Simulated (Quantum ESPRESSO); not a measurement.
# TiO (F-43m) in Quantum ESPRESSO: reference runs

Aim: a first look at TiO with PBE, on the cell as given and on a disturbed one.

Everything below comes from runs of Quantum ESPRESSO 7.5. Logs are shortened: lines on timing, memory, paths and dates and some standing lists are left out, and cuts for length are marked.

## (1) Starting point

The structure is cubic, space group F-43m (No. 216). The conventional cell has a = 4.939 Å, b = 4.939 Å, c = 4.939 Å, α = 90.00°, β = 90.00°, γ = 90.00°. Ti (site symmetry -43m) has 4 O at 2.14 Å as nearest neighbours. O (site symmetry -43m) has 4 Ti at 2.14 Å as nearest neighbours.

The cell comes from a database or a generator and needn't be the stable form of this composition.

## (2) Single point, PBE

Input file pw.in:

```
&CONTROL
  calculation = 'scf'
  prefix = 'pwscf'
  outdir = './tmp'
  pseudo_dir = './pseudo'
  tprnfor = .true.
  tstress = .true.
  disk_io = 'low'
/
&SYSTEM
  ibrav = 0
  nat = 2
  ntyp = 2
  ecutwfc = 55
  ecutrho = 440
  nbnd = 15
  occupations = 'smearing'
  smearing = 'fd'
  degauss = 0.00367493
/
&ELECTRONS
  conv_thr = 4d-10
  electron_maxstep = 120
  mixing_beta = 0.5
/
ATOMIC_SPECIES
Ti    47.8670 ti_pbe_v1.4.uspp.F.UPF
O     15.9990 O.pbe-n-kjpaw_psl.0.1.UPF
CELL_PARAMETERS angstrom
   0.0000000000    2.4692916300    2.4692916300
   2.4692916300    0.0000000000    2.4692916300
   2.4692916300    2.4692916300    0.0000000000
ATOMIC_POSITIONS crystal
Ti     0.0000000000    0.0000000000    0.0000000000
O      0.2500000000    0.2500000000    0.2500000000
K_POINTS automatic
9 9 9 0 0 0
```

Input file pp_density.in:

```
&INPUTPP
  prefix = 'pwscf'
  outdir = './tmp'
  filplot = 'density.dat'
  plot_num = 0
/
&PLOT
  nfile = 1
  filepp(1) = 'density.dat'
  iflag = 3
  output_format = 6
  fileout = 'density.cube'
/
```

Input file pp_potential.in:

```
&INPUTPP
  prefix = 'pwscf'
  outdir = './tmp'
  filplot = 'potential.dat'
  plot_num = 11
/
&PLOT
  nfile = 1
  filepp(1) = 'potential.dat'
  iflag = 3
  output_format = 6
  fileout = 'potential.cube'
/
```

Potentials or basis: SSSP 1.3 efficiency PBE.

Run with:

```sh
> OMP_NUM_THREADS=1 pw.x -in pw.in > pw.out
> OMP_NUM_THREADS=1 pp.x -in pp_density.in > pp_density.out
> OMP_NUM_THREADS=1 pp.x -in pp_potential.in > pp_potential.out
```

pw.out:

```text
This program is part of the open-source Quantum ESPRESSO suite
     for quantum simulation of materials; please cite
         "P. Giannozzi et al., J. Phys.:Condens. Matter 21 395502 (2009);
         "P. Giannozzi et al., J. Phys.:Condens. Matter 29 465901 (2017);
         "P. Giannozzi et al., J. Chem. Phys. 152 154105 (2020);
     in publications or presentations arising from this work. More details at

     file O.pbe-n-kjpaw_psl.0.1.UPF: wavefunction(s)  2P renormalized
     Message from routine setup:
     using ibrav=0 with symmetry is DISCOURAGED, use correct ibrav instead

     G-vector sticks info
     --------------------
     sticks:   dense  smooth     PW     G-vecs:    dense   smooth      PW
     Sum        1309     661    199                31415    11191    1917

     Using Slab Decomposition

     bravais-lattice index     =            0
     lattice parameter (alat)  =       6.5991  a.u.
     unit-cell volume          =     203.2094 (a.u.)^3
     number of atoms/cell      =            2
     number of atomic types    =            2
     number of electrons       =        18.00
     number of Kohn-Sham states=           15
     kinetic-energy cutoff     =      55.0000  Ry
     charge density cutoff     =     440.0000  Ry
     scf convergence threshold =      4.0E-10
     mixing beta               =       0.5000
     number of iterations used =            8  plain     mixing
     Exchange-correlation= SLA  PW   PBX  PBC
                           (   1   4   3   4   0   0   0)

     celldm(1)=   6.599123  celldm(2)=   0.000000  celldm(3)=   0.000000
     celldm(4)=   0.000000  celldm(5)=   0.000000  celldm(6)=   0.000000

     crystal axes: (cart. coord. in units of alat)
               a(1) = (   0.000000   0.707107   0.707107 )
               a(2) = (   0.707107   0.000000   0.707107 )
               a(3) = (   0.707107   0.707107   0.000000 )

     reciprocal axes: (cart. coord. in units 2 pi/alat)
               b(1) = ( -0.707107  0.707107  0.707107 )
               b(2) = (  0.707107 -0.707107  0.707107 )
               b(3) = (  0.707107  0.707107 -0.707107 )

     PseudoPot. # 1 for Ti read from file:
     ti_pbe_v1.4.uspp.F.UPF
     Pseudo is Ultrasoft + core correction, Zval = 12.0
     Generated by new atomic code, or converted to UPF format
     Using radial grid of  851 points,  6 beta functions with:
                l(1) =   0
                l(2) =   0
                l(3) =   1
                l(4) =   1
                l(5) =   2
                l(6) =   2
     Q(r) pseudized with  6 coefficients,  rinner =    1.000   1.000   1.000
                                                       1.000   1.000

     PseudoPot. # 2 for O  read from file:
     O.pbe-n-kjpaw_psl.0.1.UPF
     Pseudo is Projector augmented-wave + core cor, Zval =  6.0
     Generated using "atomic" code by A. Dal Corso  v.5.0.99 svn rev. 10869
     Shape of augmentation charge: BESSEL
     Using radial grid of 1095 points,  4 beta functions with:
                l(1) =   0
                l(2) =   0
                l(3) =   1
                l(4) =   1
     Q(r) pseudized with 0 coefficients

     atomic species   valence    mass     pseudopotential
     Ti               12.00    47.86700     Ti( 1.00)
     O                 6.00    15.99900     O ( 1.00)

     24 Sym. Ops. (no inversion) found

   Cartesian axes

     site n.     atom                  positions (alat units)
         1        Ti     tau(   1) = (   0.0000000   0.0000000   0.0000000  )
         2        O      tau(   2) = (   0.3535534   0.3535534   0.3535534  )

     number of k points=    35  Fermi-Dirac smearing, width (Ry)=  0.0037
                       cart. coord. in units 2pi/alat
        k(    1) = (   0.0000000   0.0000000   0.0000000), wk =   0.0027435
        k(    2) = (   0.0785674   0.0785674  -0.0785674), wk =   0.0219479
        k(    3) = (   0.1571348   0.1571348  -0.1571348), wk =   0.0219479
        k(    4) = (   0.2357023   0.2357023  -0.2357023), wk =   0.0219479
        k(    5) = (   0.3142697   0.3142697  -0.3142697), wk =   0.0219479
        k(    6) = (   0.1571348   0.0000000  -0.0000000), wk =   0.0164609
[... 27 lines left out ...]
        k(   34) = (  -0.0000000  -0.4714045   0.6285394), wk =   0.0658436
        k(   35) = (  -0.0785674  -0.3928371   0.7071068), wk =   0.0658436

     Dense  grid:    31415 G-vectors     FFT dimensions: (  45,  45,  45)

     Smooth grid:    11191 G-vectors     FFT dimensions: (  32,  32,  32)

     Check: negative core charge=   -0.000004

     Initial potential from superposition of free atoms

     starting charge      17.0000, renormalised to      18.0000

     negative rho (up, down):  1.211E-03 0.000E+00
     Starting wfcs are   14 randomized atomic wfcs +    1 random wfcs

     Self-consistent Calculation

     iteration #  1     ecut=    55.00 Ry     beta= 0.50
     Davidson diagonalization with overlap
     ethr =  1.00E-02,  avg # of iterations =  4.8

     negative rho (up, down):  1.601E-03 0.000E+00

     total energy              =    -160.90810227 Ry
     estimated scf accuracy    <       0.37378335 Ry

     iteration #  2     ecut=    55.00 Ry     beta= 0.50
     Davidson diagonalization with overlap
     ethr =  2.08E-03,  avg # of iterations =  2.2

     negative rho (up, down):  6.889E-04 0.000E+00

     total energy              =    -160.92969753 Ry
     estimated scf accuracy    <       0.75479457 Ry

     iteration #  3     ecut=    55.00 Ry     beta= 0.50
     Davidson diagonalization with overlap
     ethr =  2.08E-03,  avg # of iterations =  1.9

     negative rho (up, down):  4.332E-04 0.000E+00

     total energy              =    -161.06001233 Ry
     estimated scf accuracy    <       0.02198423 Ry

     iteration #  4     ecut=    55.00 Ry     beta= 0.50
     Davidson diagonalization with overlap
     ethr =  1.22E-04,  avg # of iterations =  2.1

     negative rho (up, down):  3.819E-04 0.000E+00

     total energy              =    -161.06258198 Ry
     estimated scf accuracy    <       0.00148669 Ry

     iteration #  5     ecut=    55.00 Ry     beta= 0.50
     Davidson diagonalization with overlap
     ethr =  8.26E-06,  avg # of iterations =  3.4

     negative rho (up, down):  3.846E-04 0.000E+00

     total energy              =    -161.06272211 Ry
     estimated scf accuracy    <       0.00056340 Ry
[... 19 lines left out ...]
     iteration #  8     ecut=    55.00 Ry     beta= 0.50
     Davidson diagonalization with overlap
     ethr =  9.96E-09,  avg # of iterations =  2.0

     negative rho (up, down):  3.839E-04 0.000E+00

     total energy              =    -161.06278591 Ry
     estimated scf accuracy    <       0.00000007 Ry

     iteration #  9     ecut=    55.00 Ry     beta= 0.50
     Davidson diagonalization with overlap
     ethr =  4.10E-10,  avg # of iterations =  1.3

     negative rho (up, down):  3.839E-04 0.000E+00

     total energy              =    -161.06278591 Ry
     estimated scf accuracy    <       0.00000002 Ry

     iteration # 10     ecut=    55.00 Ry     beta= 0.50
     Davidson diagonalization with overlap
     ethr =  1.09E-10,  avg # of iterations =  2.0

     negative rho (up, down):  3.839E-04 0.000E+00

     total energy              =    -161.06278591 Ry
     estimated scf accuracy    <       0.00000002 Ry

     iteration # 11     ecut=    55.00 Ry     beta= 0.50
     Davidson diagonalization with overlap
     ethr =  1.09E-10,  avg # of iterations =  1.7

     negative rho (up, down):  3.839E-04 0.000E+00

     End of self-consistent calculation

          k = 0.0000 0.0000 0.0000 (  1411 PWs)   bands (ev):

   -48.0167 -24.1954 -24.1954 -24.1954 -10.0112   4.1447   4.1447   4.1447
     8.8428  10.5548  10.5548  12.5921  12.5921  12.5921  22.6771

          k = 0.0786 0.0786-0.0786 (  1411 PWs)   bands (ev):

   -48.0150 -24.2138 -24.1977 -24.1977  -9.9675   3.9792   4.1812   4.1812
     9.3080  10.5017  10.5017  12.4200  12.5917  12.5917  21.2608

          k = 0.1571 0.1571-0.1571 (  1396 PWs)   bands (ev):

   -48.0110 -24.2598 -24.2035 -24.2035  -9.8591   3.7025   4.2686   4.2686
    10.2628  10.4411  10.4411  12.1577  12.5127  12.5127  19.0842

          k = 0.2357 0.2357-0.2357 (  1411 PWs)   bands (ev):

   -48.0063 -24.3115 -24.2101 -24.2101  -9.7398   3.5559   4.3579   4.3579
    10.5040  10.5149  10.5149  12.2753  12.2753  12.7759  17.2614

          k = 0.3143 0.3143-0.3143 (  1401 PWs)   bands (ev):

   -48.0033 -24.3448 -24.2143 -24.2143  -9.6644   3.5372   4.4094   4.4094
    10.2189  10.6924  10.6924  11.9890  11.9890  13.9187  15.9942

          k = 0.1571 0.0000-0.0000 (  1411 PWs)   bands (ev):

   -48.0145 -24.2145 -24.2011 -24.2011  -9.9530   3.9143   4.2032   4.2032
     9.4651  10.3293  10.6213  12.4960  12.5199  12.5199  21.8750

          k = 0.2357 0.0786-0.0786 (  1400 PWs)   bands (ev):

   -48.0113 -24.2488 -24.2078 -24.2062  -9.8666   3.6962   4.2682   4.2848
    10.1206  10.3005  10.6552  12.1715  12.4137  12.5671  20.0258

          k = 0.3143 0.1571-0.1571 (  1399 PWs)   bands (ev):

   -48.0068 -24.2964 -24.2145 -24.2141  -9.7518   3.5684   4.3260   4.3799
    10.0967  10.6662  10.7119  12.1955  12.2325  12.7679  18.0983

          k = 0.3928 0.2357-0.2357 (  1400 PWs)   bands (ev):

   -48.0032 -24.3338 -24.2224 -24.2183  -9.6629   3.5809   4.3498   4.4427
    10.0862  10.4744  10.7875  11.9549  12.0932  13.9310  16.5908

          k =-0.2357-0.3928 0.3928 (  1405 PWs)   bands (ev):
[... 79 lines left out ...]
          k = 0.3143 0.1571-0.0000 (  1393 PWs)   bands (ev):

   -48.0078 -24.2775 -24.2232 -24.2102  -9.7774   3.5753   4.3224   4.3689
     9.9441  10.7281  10.8094  11.9392  12.4934  12.5594  19.4204

          k = 0.3928 0.2357-0.0786 (  1403 PWs)   bands (ev):

   -48.0039 -24.3110 -24.2373 -24.2170  -9.6792   3.5965   4.3072   4.4650
     9.9026  10.4538  10.8381  11.8427  12.3389  13.5751  17.9858

          k =-0.2357-0.3928 0.5500 (  1407 PWs)   bands (ev):

   -48.0013 -24.3332 -24.2447 -24.2227  -9.6169   3.7067   4.2542   4.5237
     9.6971  10.3824  10.8150  11.7947  12.1031  14.9885  16.5633

          k = 0.4714 0.1571-0.0000 (  1394 PWs)   bands (ev):

   -48.0024 -24.3167 -24.2410 -24.2287  -9.6411   3.4508   4.4582   4.5732
     9.4264  10.6374  10.9974  11.8016  12.1632  13.7625  19.0209

          k =-0.1571-0.4714 0.6285 (  1398 PWs)   bands (ev):

   -48.0000 -24.3281 -24.2573 -24.2336  -9.5843   3.6128   4.3662   4.6416
     9.2770  10.2877  10.9698  11.6955  12.0862  15.2161  17.8568

          k =-0.0786-0.3928 0.5500 (  1403 PWs)   bands (ev):

   -47.9995 -24.3258 -24.2689 -24.2319  -9.5718   3.8136   4.1981   4.6377
     9.2035  10.2837  10.8701  11.6880  12.0949  16.3918  16.7673

          k = 0.0000-0.3143 0.4714 (  1395 PWs)   bands (ev):

   -48.0010 -24.3190 -24.2617 -24.2246  -9.6086   3.7675   4.1910   4.5677
     9.5524  10.2118  10.9084  11.6791  12.2463  14.9621  17.7970

          k =-0.0786-0.5500 0.7071 (  1395 PWs)   bands (ev):

   -47.9988 -24.3402 -24.2522 -24.2425  -9.5556   3.4275   4.5855   4.7323
     9.0249  10.3708  11.0684  11.5827  11.9079  15.4414  18.3852

          k =-0.0000-0.4714 0.6285 (  1404 PWs)   bands (ev):

   -47.9985 -24.3321 -24.2673 -24.2407  -9.5478   3.6227   4.4189   4.7251
     8.9642  10.2500  10.9713  11.5956  12.0227  16.3367  17.9746

          k =-0.0786-0.3928 0.7071 (  1406 PWs)   bands (ev):

   -47.9986 -24.3251 -24.2710 -24.2416  -9.5523   3.7684   4.2533   4.7237
     9.0175  10.1116  11.0264  11.5563  12.1369  16.4523  17.9137

     the Fermi energy is    10.2094 ev

!    total energy              =    -161.06278592 Ry
     estimated scf accuracy    <          1.6E-11 Ry
     smearing contrib. (-TS)   =      -0.00202761 Ry
     internal energy E=F+TS    =    -161.06075830 Ry

     The total energy is F=E-TS. E is the sum of the following terms:
     one-electron contribution =     -63.65223630 Ry
     hartree contribution      =      38.24697221 Ry
     xc contribution           =     -25.33273810 Ry
     ewald contribution        =    -100.80331277 Ry
     one-center paw contrib.   =      -9.51944335 Ry

     convergence has been achieved in  11 iterations

     negative rho (up, down):  3.839E-04 0.000E+00

     Forces acting on atoms (cartesian axes, Ry/au):

     atom    1 type  1   force =    -0.00000000    0.00000000   -0.00000000
     atom    2 type  2   force =     0.00000000   -0.00000000    0.00000000

     Total force =     0.000000     Total SCF correction =     0.000000

     Computing stress (Cartesian axis) and pressure

     negative rho (up, down):  3.839E-04 0.000E+00
          total   stress  (Ry/bohr**3)                   (kbar)     P=     -216.21
  -0.00146976  -0.00000000  -0.00000000         -216.21       -0.00       -0.00
   0.00000000  -0.00146976   0.00000000            0.00     -216.21        0.00
  -0.00000000   0.00000000  -0.00146976           -0.00        0.00     -216.21

=------------------------------------------------------------------------------=
   JOB DONE.
=------------------------------------------------------------------------------=
```

Run time: 19 s. Hardware: 1 thread of Intel Xeon Platinum 8259CL at 2.50GHz (Skylake/Cascade Lake), shared host; peak memory 0.17 GiB.

What came out:

| Item | Value |
| --- | --- |
| Free energy | -2191.3708 eV |
| Pressure | -21.6 GPa |
| Band gap on the k mesh | none (metal or under the smearing width) |

Caveat: so large a pressure means that the cell lies far from this level's equilibrium, or that cutoff or potentials fall short; semilocal functionals often make such compounds metallic where correlation or magnetic order opens a gap, which also shifts bond lengths.

## (3) Single point, PBE (atoms moved at random, drawn with an rms of 0.05 Å)

pw.in: that of step 2 with these lines changed.

```diff
@@ -7,3 +7,3 @@
   tstress = .true.
-  disk_io = 'low'
+  disk_io = 'nowf'
 /
@@ -33,4 +33,4 @@
 ATOMIC_POSITIONS crystal
-Ti     0.0000000000    0.0000000000    0.0000000000
-O      0.2500000000    0.2500000000    0.2500000000
+Ti     0.0030110000   -0.0003820000    0.0017830000
+O      0.2410670000    0.2402710000    0.2695200000
 K_POINTS automatic
```

Potentials or basis: SSSP 1.3 efficiency PBE.

Run with:

```sh
> OMP_NUM_THREADS=1 pw.x -in pw.in > pw.out
```

Wall time 100 s (1 thread of Intel Xeon Platinum 8259CL at 2.50GHz (Skylake/Cascade Lake), shared host); peak memory 0.27 GiB.

The run converged. Its results:

```yaml
Free_energy: -2191.3747 eV
Pressure: -21.5 GPa
Largest_force: 0.115 eV/Å
Band_gap_on_the_k_mesh: none (metal or under the smearing width)
```

Forces in eV/Å, atoms in the order of the input:
```
Ti  -0.030 -0.008  0.111
O    0.030  0.008 -0.111
```

Stress tensor (GPa, compression positive):
```
-21.53  -0.37  -0.03
 -0.37 -21.54   0.06
 -0.03   0.06 -21.38
```

Levels at points of the mesh, in eV from the Fermi level:
| k point | band 5 | band 6 | band 7 | band 8 | band 9 | band 10 | band 11 | band 12 | band 13 | band 14 |
| --- | --- | --- | --- | --- | --- | --- | --- | --- | --- | --- |
| (0.00, 0.00, 0.00) | -20.20 | -6.15 | -6.04 | -5.96 | -1.35 | 0.35 | 0.35 | 2.26 | 2.39 | 2.55 |

Caveat: semilocal functionals often make such compounds metallic where correlation or magnetic order opens a gap, which also shifts bond lengths.
